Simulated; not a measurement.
input.yaml

```yaml
crystal:
  lattice:
    - [3.7405199575, 0.0, 0.0]
    - [-1.8702599787, 3.2393853065, 0.0]
    - [0.0, 0.0, 5.9875882279]
  atoms:
    - { symbol: Gd, position: [0.3333333333, 0.6666666667, 0.25], spin: 7.394 }
    - { symbol: Gd, position: [0.6666666667, 0.3333333333, 0.75], spin: 7.394 }
hamiltonian:
  xc: revpbe
  pseudopotentials:
    kind: paw
    paw:
      Gd: "pseudopotentials/Gd.paw"
basis:
  ecutwfc: 420
  fft_grid_basis: typed
kpoints:
  mp_grid: { grid: [13, 13, 7], shift: [0, 0, 0] }
magnetization:
  spin_polarized: true
scf:
  occupations: { method: fermi_dirac, width: 0.05 }
output:
  stress: true
```

and its output:

```
Engine: dft, x86_64-unknown-linux-gnu
Pseudopotentials: kind: paw
Pseudopotential: Gd, paw, valence charge 18, recommended cutoff 420 eV (normal) 
Functional definition: revPBE
  parameter kappa = 1.245
  parameter beta = 0.06672455060314922
  exchange = pbe_x(kappa = kappa, mu = beta*pi^2/3)
  correlation = pbe_c(beta = beta)
Crystal: 2 atoms, lattice volume = 72.552 Å³
Basis set: ecut = 420 eV, 1413 PW (Γ)
Bands: 31, of which v1, the nominal top of the filled ones, is band 18 counted from 1 (17 counted from 0)
Symmetry: 24 space group operations
Space group: P63/mmc (ITA 194), of the structure as read, at distance tolerance 4.2e-5 Å
Magnetic group: BNS 194.263 (UNI 1493), of the structure as read, at distance tolerance 4.2e-5 Å
k-points: 84 of 1183
Non-local potential: Gd, projectors of the file, l = 0: 3, l = 1: 2, l = 2: 2, l = 3: 3
PAW form: soft (Blöchl's): semilocal exchange-correlation on the pseudo side does not see the compensation charge
PAW frozen core: Gd, regenerated for the run's functional, and the local potential with it (the file was generated under x = pbe(κ = 0.804, μ = 0.2195149727645171), c = pbe(β = 0.06672455060314922))
PAW one-centre angular grid: Gd, 590 points (default); XC on 64 Gauss nodes
Initial density: superposition of atomic densities (chi_scale 0.1, normalization cell)
Starting moments: Σ|m| = 14.788 μB on 2 of 2 sites
Initial wavefunctions: pseudopotential atomic-orbital guess
Functional: x = revpbe(κ = 1.245, μ = 0.2195149727645171), c = pbe(β = 0.06672455060314922)
iter 1 solved again at ethr=7.88e-4 eV; its pass at ethr=3.10e-3 eV (dr2=2.84e-1 eV) is discarded
SCF iter   1: F=—  HF=-18679.576367 eV  |F-HF|=—  |Δ(HF+E_count)|=         —  Δρ=2.57e-2 (↑1.04e-2 ↓2.57e-2)  dr2=2.82e-1  dr2_m=1.94e-1  M=14.728 μB ∫|m|=14.728 μB  β_m=0.30  ethr=7.88e-4  ⟨swp⟩=1.0  Hψ=24118  notcnv=0
Mixer restart at iter 1: flushing history
spin=Collinear: Kerker preconditioning applied to the charge; magnetization (m = ρ↑ − ρ↓) channel mixes plain (no charge-response kernel on spin).
SCF iter   2: F=—  HF=-18679.702091 eV  |F-HF|=—  |Δ(HF+E_count)|=   1.26e-1  Δρ=2.21e-2 (↑8.56e-3 ↓2.21e-2)  dr2=2.35e-1  dr2_m=1.38e-1  M=14.814 μB ∫|m|=14.814 μB  β_m=0.38  ethr=7.83e-4  ⟨swp⟩=1.5  Hψ=5696  notcnv=0
SCF iter   3: F=—  HF=-18679.989095 eV  |F-HF|=—  |Δ(HF+E_count)|=   2.87e-1  Δρ=9.84e-3 (↑4.00e-3 ↓9.84e-3)  dr2=6.34e-2  dr2_m=2.63e-2  M=15.143 μB ∫|m|=15.143 μB  β_m=0.74  ethr=6.53e-4  ⟨swp⟩=3.5  Hψ=11910  notcnv=0  defer=9
SCF iter   4: F=—  HF=-18680.058357 eV  |F-HF|=—  |Δ(HF+E_count)|=   6.93e-2  Δρ=1.02e-3 (↑9.94e-4 ↓1.02e-3)  dr2=2.67e-3  dr2_m=3.09e-4  M=15.423 μB ∫|m|=15.423 μB  β_m=0.68  ethr=1.76e-4  ⟨swp⟩=3.1  Hψ=12103  notcnv=0  defer=8
SCF iter   5: F=—  HF=-18680.058112 eV  |F-HF|=—  |Δ(HF+E_count)|=   2.45e-4  Δρ=8.00e-4 (↑8.00e-4 ↓6.05e-4)  dr2=7.89e-4  dr2_m=5.01e-5  M=15.408 μB ∫|m|=15.408 μB  β_m=0.58  ethr=7.40e-6  ⟨swp⟩=2.0  Hψ=10610  notcnv=0  defer=22
SCF iter   6: F=—  HF=-18680.057771 eV  |F-HF|=—  |Δ(HF+E_count)|=   3.41e-4  Δρ=3.49e-4 (↑3.49e-4 ↓2.91e-4)  dr2=2.09e-4  dr2_m=6.94e-6  M=15.412 μB ∫|m|=15.412 μB  β_m=0.79  ethr=2.19e-6  ⟨swp⟩=2.0  Hψ=7296  notcnv=0  defer=21
SCF iter   7: F=—  HF=-18680.057762 eV  |F-HF|=—  |Δ(HF+E_count)|=   9.41e-6  Δρ=7.21e-5 (↑5.09e-5 ↓7.21e-5)  dr2=1.45e-5  dr2_m=2.99e-7  M=15.413 μB ∫|m|=15.413 μB  β_m=0.90  ethr=5.80e-7  ⟨swp⟩=2.0  Hψ=8051  notcnv=0  defer=20
SCF iter   8: F=—  HF=-18680.057764 eV  |F-HF|=—  |Δ(HF+E_count)|=   1.77e-6  Δρ=2.53e-5 (↑9.12e-6 ↓2.53e-5)  dr2=1.14e-6  dr2_m=8.29e-8  M=15.413 μB ∫|m|=15.413 μB  β_m=0.95  ethr=4.03e-8  ⟨swp⟩=2.6  Hψ=7742  notcnv=0  defer=20
SCF iter   9: F=—  HF=-18680.057765 eV  |F-HF|=—  |Δ(HF+E_count)|=   9.10e-7  Δρ=5.87e-6 (↑3.03e-6 ↓5.87e-6)  dr2=3.74e-8  dr2_m=8.24e-9  M=15.413 μB ∫|m|=15.413 μB  β_m=0.97  ethr=3.16e-9  ⟨swp⟩=2.0  Hψ=8186  notcnv=0  defer=20
SCF iter  10: F=-18680.057765 eV  HF=-18680.057765 eV  |F-HF|=5.49e-8  |Δ(HF+E_count)|=   1.01e-7  Δρ=8.18e-6 (↑1.10e-6 ↓8.18e-6)  dr2=5.91e-8  dr2_m=9.03e-9  M=15.413 μB ∫|m|=15.413 μB  ethr=1.04e-10  ⟨swp⟩=2.8  Hψ=18682  notcnv=0
SCF 1 converged in 10 iterations: F = -18680.057765 eV  dr2 = 5.91e-8
SCF converged after 10 iterations
Magnetization: 15.4133 μB (25.7066 up, 10.2934 down)
Absolute magnetization: 15.4133 μB (∫|ρ↑−ρ↓|, with the PAW one-centre terms)
Spin contamination: 0.0223 ħ² per cell (⟨S²⟩ above its minimum at these occupations)
Per-site moments (μB) at R_I (Å): [(7.396345682482887, 1.5227136235948604), (7.396345682482888, 1.5227136235948604)]
Free energy (F): -18680.057765 eV
Harris-Foulkes:  -18680.057765 eV  (|F-HF|=5.49e-8)
Internal energy: -18680.025765 eV  (E = F + TS)
E sigma→0 (E₀):  -18680.041765 eV
Entropy (-TS):   -0.032000 eV (-16.000 meV/atom)
Fermi energy:    11.087142 eV
--- Per-component energies (eV) ---
  E_band       = -110.983126
  E_kinetic    = 800.663080
  E_local      = -4439.585352  (includes V_loc(G=0)·N_el)
  E_nonlocal   = 579.666069
  E_hartree    = 1829.305684
  E_xc         = -464.723103
  E_vxc        = -502.421300  (∫ρ·V_xc dr)
  E_paw        = -12914.926623  (= ΣΔE_a)
  E_vpaw       = -207.897406  (= ΣTr[D̂ρ^β])
  E_aug_tail   = 0.000000  (compensation charges beyond the density's cutoff)
  E_ewald      = -4070.234392
  E_core_change = -0.191128  (= ΣΔE_core)
  E_smearing   = -0.032000  (= −TS)
  E_closure    = -0.000000  (closes the sum)
  Σ components = -18680.057765   (vs F -18680.057765, Δ=0.00e0)
--- Stress (GPa, compression-positive) ---
       -1.134168       0.000000       0.000000
       -0.000000      -1.134168       0.000000
        0.000000       0.000000      -1.033165
  P = ⅓ Tr σ = -1.1005 GPa (-11.005 kbar)
```

With an open f shell the SCF can settle in more than one state.

The revPBE equation of state behind this (2 atoms in its input) took 11 s of wall time on 4 threads (processor not recorded). The program was a development build.
